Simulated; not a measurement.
Method: DFT PBE, scalar-relativistic, plane waves, PAW. All cells share a 420 eV cutoff and Γ-centred k meshes spaced about 0.3 Å⁻¹ or finer (0.25 for metals, 2π included). No spin polarisation.

All energies are static (0 K, no zero-point motion).

Two forms of LaAl3N2 were relaxed alike.

A. Space group P3m1 (No. 156), trigonal, a = 3.145 Å, c = 10.570 Å. La has 3 N at 2.76 Å, 6 La at 3.14 Å and 6 Al at 3.30–3.34 Å; around Al on its first site lie 4 N at 1.89–1.94 Å, 9 Al at 3.14–3.15 Å and 3 La at 3.30 Å; Al on its second site has 3 N at 1.94 Å and 12 Al at 3.04–3.15 Å; Al on its third site has 9 Al at 3.04–3.14 Å, 3 La at 3.34 Å and 3 N at 3.61 Å; N on its first site is surrounded by 4 Al at 1.89–1.94 Å, 9 N at 3.14–3.15 Å and 12 Al at 3.61–3.69 Å; 1 more site not described.

B. Space group P-3m1 (No. 164), trigonal, a = 3.122 Å, c = 10.258 Å. La has 6 N at 2.69 Å, 6 La at 3.12 Å and 6 Al at 3.31 Å; Al on a site of symmetry 3m is surrounded by 3 N at 1.96 Å, 9 Al at 2.97–3.12 Å and 3 La at 3.31 Å; Al on a site of symmetry -3m has 12 Al at 2.97–3.12 Å; N is surrounded by 3 Al at 1.96 Å and 3 La at 2.69 Å.

Task: Which form is favoured at zero pressure, and by what margin per atom?

Result: A is lower, by 50 meV/atom. A has space group P3m1 (No. 156), 15.1 Å³/atom and no gap on its mesh; B has space group P-3m1 (No. 164), 14.4 Å³/atom and no gap. Counting N atoms around Al and La (those within 1.25 times the shortest such distance or 1.15 times the sum of covalent radii, 1.27 where that leaves under three; the shortest distance is added where it exceeds 1.18 times the sum of covalent radii; a slash parts the counts of unlike sites), A has La 3, Al 3/3 from 3.6 Å/4 and B has La 6, Al 3/6 from 3.6 Å. The lower one is the more open, so pressure narrows the difference. Both come from trial cells of a structure search.

A has imaginary phonons (to 93i cm⁻¹), so it is a saddle point at this level. A kick in its own cell came back all the same. With atoms moved at random, B came back.

Wall times, where recorded: PBE cell relaxation (2 runs, 6 atoms), 16 to 35 s each on one thread; PBE phonon run, 3 min on 3 threads. They ran on AMD EPYC 9R45 (Zen 5). Launch command of the longest: `dft run input.yaml --threads 3 --pin off --max-ram 7680MiB --backend cpu --events-out ev --progress --plain --runs-dir out`. This isn't a like-for-like benchmark. The hosts were shared with other jobs. The program was a development build.
